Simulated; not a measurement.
# Structures of HfTe₅: which is lowest?

Plane-wave DFT with scalar-relativistic PAW potentials, cutoff 420 eV, Γ-centred meshes chosen by cell and gap, Gaussian smearing with energies taken to zero width. Every cell was relaxed (cell and atoms) in a run of its own, within the symmetry of its start. Functional: PBE.

Relaxed structures (starts from databases or built by putting these elements on another compound's sites):
A. P6/mmm, 6 atoms in the computed cell, a = 5.700 Å, c = 7.606 Å; sites (symmetry × multiplicity) Hf 6/mmm × 1, Te -6m2 × 2 + mmm × 3; start: built
B. F-43m, 6 atoms in the computed cell, a = 8.813 Å; sites (symmetry × multiplicity) Hf -43m × 4, Te -43m × 4 + .3m × 16; start: built

Q: Rank them by energy. Could pressure change the order?

A:
| structure | group | E − E(lowest) (meV/atom) | V (Å³/atom) | gap on mesh (eV) |
| --- | --- | --- | --- | --- |
| A | P6/mmm | 0.0 | 35.67 | 0.00 |
| B | F-43m | 81 | 28.52 | 0.00 |

A is lowest, 81 meV/atom under B. B is denser by 7.15 Å³/atom, so pressure favours it: ΔE/ΔV, with ΔE in eV and 1 eV/Å³ = 160.2 GPa, gives about 1.8 GPa for equal enthalpy if both cells were rigid, a rough figure since the two compress differently. Other structures may lie lower than all of these, and vibrations aren't counted.

Spin-orbit coupling is left out, which matters for the bands of heavy elements.

Timing: of two timed runs behind this (PBE cell relaxation; inputs of 6 atoms), the shorter needed 3.9 min of wall time and the longer 12 min, on one thread of Intel Xeon Platinum 8259CL (Skylake/Cascade Lake), where recorded. Launch command: `dft run input.yaml --threads 1 --pin off --max-ram 2560MiB --backend cpu --events-out ev --progress --plain --runs-dir out`. Some hosts were shared, and the program was a development build.
